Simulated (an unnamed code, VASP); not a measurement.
## C (twisted graphene monolayer on bilayer, 21.79 deg) in two plane-wave programs

One calculation is typed for both programs; each brings its own data sets. How far apart do they land? The cell is taken from a series of runs on this material, whose earlier steps may have relaxed, scaled, displaced or heated it; both programs get it as it stands.

Method: plane waves, with VASP 6.6.1 beside it; LDA, PBE with D3(BJ) and revPBE with D3(BJ), in the unnamed code.

## 1. The structure

The cell holds 28 atoms: 28 C. Its edges and angles: a = 6.508 Å, b = 6.509 Å, c = 20.690 Å, α = 90.0°, β = 90.0°, γ = 120.0°. It derives from C (graphene). As first built, before any earlier steps moved the atoms or strained the cell (in the runner's words): graphene (a = 2.46 A) under graphene (a = 2.46 A), monolayer on bilayer, commensurate cell of 7 unit cells a layer, twist 21.79 deg; facing atoms 3.32, 3.37 A apart;; minimised with a classical potential. Vacuum lies along c.

## 2. The unnamed code: single point, LDA

The unnamed code runs on its default PAW (the set named soft_2) files.

With cell and atoms fixed, the geometry can't cause a difference; cores, projectors, grids and the points listed under the comparison can.

File input.yaml:

```yaml
crystal:
  lattice:
    - [6.5085, 0.0, 0.0]
    - [-3.25425, 5.63653, 0.0]
    - [0.0, 0.0, 20.69]
  atoms:
    - { symbol: C, position: [0.19048, 0.2381, 0.33909] }
    - { symbol: C, position: [0.2381, 0.04762, 0.33925] }
    - { symbol: C, position: [0.33333, 0.66667, 0.33909] }
    - { symbol: C, position: [0.38095, 0.47619, 0.33924] }
    - { symbol: C, position: [0.47619, 0.09524, 0.33909] }
    - { symbol: C, position: [0.52381, 0.90476, 0.33924] }
    - { symbol: C, position: [0.61905, 0.52381, 0.33909] }
    - { symbol: C, position: [0.66667, 0.33333, 0.33925] }
    - { symbol: C, position: [0.7619, 0.95238, 0.33909] }
    - { symbol: C, position: [0.80952, 0.7619, 0.33925] }
    - { symbol: C, position: [0.90476, 0.38095, 0.33909] }
    - { symbol: C, position: [0.95238, 0.19048, 0.33925] }
    - { symbol: C, position: [0.04762, 0.80952, 0.33909] }
    - { symbol: C, position: [0.09524, 0.61905, 0.33924] }
    - { symbol: C, position: [0.38093, 0.47617, 0.49665] }
    - { symbol: C, position: [0.42857, 0.2857, 0.49673] }
    - { symbol: C, position: [0.52383, 0.90476, 0.49665] }
    - { symbol: C, position: [0.57142, 0.71428, 0.49681] }
    - { symbol: C, position: [0.66667, 0.33333, 0.49652] }
    - { symbol: C, position: [0.7143, 0.14287, 0.49673] }
    - { symbol: C, position: [0.80952, 0.76191, 0.49664] }
    - { symbol: C, position: [0.85713, 0.57143, 0.49673] }
    - { symbol: C, position: [0.95239, 0.19048, 0.49664] }
    - { symbol: C, position: [0.0, 0.0, 0.49684] }
    - { symbol: C, position: [0.09524, 0.61907, 0.49665] }
    - { symbol: C, position: [0.14287, 0.42858, 0.49681] }
    - { symbol: C, position: [0.23809, 0.04761, 0.49664] }
    - { symbol: C, position: [0.28572, 0.85713, 0.49681] }
kpoints:
  mp_grid: { grid: [3, 3, 1] }
hamiltonian:
  xc: lda
scf:
  occupations: { method: gaussian, width: 0.05 }
output:
  forces: true
  eigenvalues: true
  write_density: true
  write_potential: true
  volumetric_format: npy
```

On the command line:

```bash
$ dft run input.yaml --threads 4 --pin off --max-ram 8192MiB --backend cpu --events-out ev --progress --plain --runs-dir out
```

Numbers of over 12 decimals in the logs are rounded to 6 here.

Log:

```text
Warning: the atoms were moved onto the symmetric positions of the space group found under crystal.symmetry.tolerance 1.0e-5 (fractional; no operation is sought that the atoms, as they stand in a round, miss by more than twice it, and no atom is moved by as much as it), and the run uses the moved positions. Before a round's move an operation carried an atom to 7.44e-5 Å from where it should land, the largest such dist [...]
Engine: dft, aarch64-unknown-linux-gnu
Pseudopotentials: kind: paw
Pseudopotential: C, paw, valence charge 4, recommended cutoff 420 eV (normal), C.paw
Functional definition: SPW92
  exchange = slater_x
  correlation = pw_c
Crystal: 28 atoms, lattice volume = 759.020 Å³
Basis set: ecut = 420 eV, 14793 PW (Γ)
Bands: 84, of which v1, the nominal top of the filled ones, is band 56 counted from 1 (55 counted from 0)
Symmetry: 3 space group operations
Space group: P3 (ITA 143), of the structure as read, at distance tolerance 9.1e-5 Å
k-points: 3 of 9 (time reversal used)
[...]
PAW form: soft (Blöchl's): semilocal exchange-correlation on the pseudo side does not see the compensation charge
PAW frozen core: C, regenerated for the run's functional, and the local potential with it (the file was generated under x = pbe(κ = 0.804, μ = 0.219515), c = pbe(β = 0.066725))
PAW one-centre angular grid: C, 110 points (default); XC on 64 Gauss nodes
Initial density: superposition of atomic densities (neutral atoms: chi_scale 0, normalization atom), corrected by the library's trained network
Initial wavefunctions: pseudopotential atomic-orbital guess
Functional: x = slater, c = lda
SCF iter   1: F=—  HF=-6802.905294 eV  |F-HF|=—  |Δ(HF+E_count)|=         —  Δρ=3.74e-3  dr2=6.89e-2  ethr=1.77e-3  ⟨swp⟩=15.7  Hψ=2064  notcnv=0  defer=32
preconditioner: auto → LDOS  [metal: Δε(μ)=0.000 eV  Ē_g=14.573 eV  σ=0.050 eV  W_gap=0.00  n_scr=96 (ndim 8)  ℏωp=14.3 eV  f_vac=0.661  D(μ)=10.03/eV (n_scr^D=52)  β→1.0]
SCF iter   2: F=—  HF=-6802.905322 eV  |F-HF|=—  |Δ(HF+E_count)|=   2.79e-5  Δρ=8.78e-4  dr2=7.02e-3  ethr=6.16e-5  ⟨swp⟩=3.0  Hψ=492  notcnv=0  defer=63
SCF iter   3: F=—  HF=-6802.904322 eV  |F-HF|=—  |Δ(HF+E_count)|=   1.00e-3  Δρ=2.44e-4  dr2=1.28e-3  ethr=6.26e-6  ⟨swp⟩=2.3  Hψ=333  notcnv=0  defer=63
SCF iter   4: F=—  HF=-6802.904037 eV  |F-HF|=—  |Δ(HF+E_count)|=   2.85e-4  Δρ=8.35e-5  dr2=6.79e-5  ethr=1.15e-6  ⟨swp⟩=2.0  Hψ=292  notcnv=0  defer=63
SCF iter   5: F=—  HF=-6802.904050 eV  |F-HF|=—  |Δ(HF+E_count)|=   1.29e-5  Δρ=2.17e-5  dr2=7.14e-6  ethr=6.06e-8  ⟨swp⟩=2.0  Hψ=344  notcnv=0  defer=59
SCF iter   6: F=—  HF=-6802.904051 eV  |F-HF|=—  |Δ(HF+E_count)|=   6.72e-7  Δρ=1.34e-5  dr2=1.71e-6  ethr=6.37e-9  ⟨swp⟩=2.0  Hψ=348  notcnv=0  defer=59
SCF iter   7: F=-6802.904050 eV  HF=-6802.904050 eV  |F-HF|=3.39e-8  |Δ(HF+E_count)|=   3.23e-7  Δρ=1.87e-6  dr2=2.08e-8  ethr=8.93e-11  ⟨swp⟩=29.7  Hψ=2797  notcnv=0
SCF 1 converged in 7 iterations: F = -6802.904050 eV  dr2 = 2.08e-8
  greatest PAW one-centre occupation: 0.667 electrons in one spin orbital (limit 2), on the C atom at site 7 (counted from 0), in its partial waves of l = 0
WARN: The output density's exchange-correlation potential varies sharply where the density is thin. Do not read a vacuum level from v_tot or v_xc, or from such a field of the output density. On a cell that repeats whose density bears no net charge and no dipole along the vacuum's axis use v_es (v_loc + v_h of the components); under efield.dipole_correction with no amplitude use v_es + v_field, which holds any externa [...]
SCF converged after 7 iterations
Free energy (F): -6802.904050 eV
Harris-Foulkes:  -6802.904050 eV  (|F-HF|=3.39e-8)
Internal energy: -6802.891513 eV  (E = F + TS)
E sigma→0 (E₀):  -6802.897782 eV
Entropy (-TS):   -0.012538 eV (-0.448 meV/atom)
Fermi energy:    -0.898249 eV
--- Per-component energies (eV) ---
  E_band       = -1115.656530
  E_kinetic    = 2547.733101
  E_local      = -59010.538891  (includes V_loc(G=0)·N_el)
  E_nonlocal   = 795.974031
  E_hartree    = 28209.929832
  E_xc         = -1330.031699
  E_vxc        = -1653.536373  (∫ρ·V_xc dr)
  E_paw        = -2573.309537  (= ΣΔE_a)
  E_vpaw       = -215.154876  (= ΣTr[D̂ρ^β])
  E_aug_tail   = 0.000253  (compensation charges beyond the density's cutoff)
  E_ewald      = 24555.592086
  E_core_change = 1.759310  (= ΣΔE_core)
  E_smearing   = -0.012538  (= −TS)
  E_closure    = 0.000000  (closes the sum)
  Σ components = -6802.904050   (vs F -6802.904050, Δ=0.00e0)
--- Forces (eV/Å), atoms counted from 1 ---
  atom   1  C     -0.00081494    -0.00164460     0.02895574
  atom   2  C     -0.00182500    -0.00026528    -0.02389936
  atom   3  C      0.00000000     0.00000000     0.02606881
  atom   4  C      0.00131080     0.00062911    -0.02096357
  atom   5  C      0.00120141    -0.00088935     0.02843271
  atom   6  C     -0.00120023     0.00082063    -0.02096357
  atom   7  C     -0.00137091    -0.00059577     0.02843271
  atom   8  C     -0.00000000    -0.00000000    -0.02400522
  atom   9  C      0.00183173     0.00011654     0.02895574
  atom  10  C      0.00068276     0.00171313    -0.02389936
  atom  11  C      0.00016950     0.00148513     0.02843271
  atom  12  C      0.00114224    -0.00144785    -0.02389936
  atom  13  C     -0.00101679     0.00152806     0.02895574
  atom  14  C     -0.00011057    -0.00144974    -0.02096357
  atom  15  C      0.00534775     0.00503111     0.01741650
  atom  16  C     -0.00321024     0.00146123    -0.02244122
  atom  17  C     -0.00703095     0.00211573     0.01741650
  atom  18  C      0.00427204    -0.00281801    -0.02921358
  atom  19  C      0.00000000     0.00000000     0.03230916
  atom  20  C      0.00033966    -0.00351076    -0.02244122
  atom  21  C     -0.00113774    -0.00201842     0.02209567
  atom  22  C      0.00287058     0.00204953    -0.02244122
  atom  23  C     -0.00117913     0.00199453     0.02209567
  atom  24  C     -0.00000000    -0.00000000    -0.03748751
  atom  25  C      0.00168320    -0.00714684     0.01741650
  atom  26  C     -0.00457649    -0.00229070    -0.02921358
  atom  27  C      0.00231688     0.00002390     0.02209567
  atom  28  C      0.00030444     0.00510870    -0.02921358
  max |Σ_I F_I| component: 1.97e-3 eV/Å
--- Band table (eV) ---
  k-point 0: bands = [... 52 lower, -3.9023, -3.9023, -3.8900, -3.8900, 2.6544, 2.8654, 2.8654, 2.8654, ... 24 higher]
  k-point 1: bands = [... 52 lower, -3.2206, -2.8554, -2.8158, -2.3429, 0.4620, 0.7097, 0.9133, 1.2537, ... 24 higher]
  k-point 2: bands = [... 52 lower, -3.3528, -3.3528, -1.2962, -0.8983, -0.8982, -0.4720, 1.2909, 1.2912, ... 24 higher]
```

Wall time 5.6 s (4 threads of Arm Neoverse V2, shared host); peak memory 1 GiB.

(Part 1 of 3 ends here.)

[Lines on the potential files, build, host, timing and source positions are cut from VASP's logs without a mark.]

[Logs are printed without paths, hosts, clocks, repeated set-up lines and the standing remarks that a program may print on its own settings, such as how far it seeks lower states.]

[Hosts, paths, dates, database ids (printed as entryN), source tags and the programs' standing remarks are cut or masked in the printed files.]

[VASP runs that did not converge can be left out without a line of their own.]
